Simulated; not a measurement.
## Charge transition levels of K started on a Ga site in zincblende GaN

Supercell of 64 atoms (a = 8.996 Å, b = 8.996 Å, c = 8.996 Å, α = 90.00°, β = 90.00°, γ = 90.00°), the single k point (¼, ¼, ¼) without its symmetry partners, the program with PAW and plane waves, without spin–orbit coupling. Each charge state was relaxed with PBEsol; other functionals are single points on PBEsol atoms; where several starts ran, each row takes the lowest. The valence top and gap of the host come from its small cell on a dense mesh, with the band extrema sought between the mesh points, lined up by the mean potential. Energies hold the monopole and alignment terms (assumed dielectric constant 9.7) and put the Fermi level at the host's valence top.

PBEsol (host gap 1.70 eV):

| charge | energy less that of q = +1 (eV) | moment (μB) | nearest atoms to the placed atom or the middle of the vacant sites (Å) |
| --- | --- | --- | --- |
| +1 | 0.000 | 3.0 | N 2.36, N 2.37, N 2.37, N 2.37 |
| 0 | 0.184 | 2.0 | N 2.34, N 2.34, N 2.34, N 2.40 |
| −1 | 1.035 | 1.0 | N 2.30, N 2.34, N 2.35, N 2.39 |
| −2 | 2.406 | 0 (no spin) | N 2.34, N 2.34, N 2.35, N 2.36 |

Question: Where do the PBEsol transition levels lie? A level (q/q′) is [E(q′) − E(q)]/(q − q′).

Answer: Among the charges computed, from the valence top: (+1/0) at 0.18 eV; (0/−1) at 0.85 eV; (−1/−2) at 1.37 eV.

Question: With a host gap of 3.00 eV, estimate where HSE06 puts the levels of the charges −1, −2.

Answer: Among the charges computed, from the valence top: (−1/−2) at 1.86 eV.

HSE06 (host gap 3.00 eV):

| charge | energy less that of q = −1 (eV) | moment (μB) | nearest atoms to the placed atom or the middle of the vacant sites (Å) |
| --- | --- | --- | --- |
| −1 | 0.000 | 1.0 | N 2.30, N 2.34, N 2.35, N 2.39 |
| −2 | 1.865 | 0 (no spin) | N 2.34, N 2.34, N 2.35, N 2.36 |

Question: By HSE06 the formation energies against the elements at the valence top are 9.02 eV (q = −1), 10.88 eV (q = −2). Which of these states is stable with the Fermi level 1.50 eV above the valence top?

Answer: E(q) + q·E_F gives 7.52 eV (q = −1), 7.88 eV (q = −2), so q = −1 (charges beyond the list could lie lower).

A level within a few tenths of an eV of an edge may be shallow, or near the edge only because that functional's gap is too small. A cell of this size at one k point can't place a shallow carrier.

Semilocal functionals tend to spread a hole or an electron that a hybrid traps, and a hybrid on PBEsol atoms lacks the distortion that traps it.

Potassium on the gallium site behaves as a deep double acceptor. PBEsol puts (0/−1) at mid-gap and (−1/−2) high in the gap, while HSE06 places the latter somewhat above the middle of its wider gap. K brings one valence electron where Ga brings three, so the neutral centre lacks two bonding electrons. The moment falls from 2.0 to 1.0 μB as the first is restored, which suggests parallel-spin holes in nearly degenerate N 2p orbitals. K 4s lies too high to bind these orbitals as Ga does, and the large ion pushes its nitrogen neighbours outward; both effects probably raise the acceptor states well above the valence top. The K–N distances change little with charge, as expected if the added electrons enter largely non-bonding nitrogen orbitals.

Such levels make substitutional K a poor source of free holes but a possible trap for electrons in n-type material. Whether K would prefer an interstitial site, where it would normally act as a donor, remains open.

Wall-clock times, where recorded: PBEsol relaxation (4 runs, 64 atoms), 4.7 to 13 s each on one NVIDIA GB200 or GB300 GPU, with 8 threads; PBEsol single point (5 runs), 0.3 to 21 s each on 2 to 7 threads; HSE06 single point (7 runs), 6.2 s to 5.9 min each on 2 to 8 threads, plus one NVIDIA GB200 or GB300 GPU for 2 of the runs. They ran on 2 to 8 threads of Arm Neoverse V2 (where recorded), plus one NVIDIA GB200 or GB300 GPU for 6 of the runs. Each time covers all that its run computed. Some machines were shared, and the program was a development build.
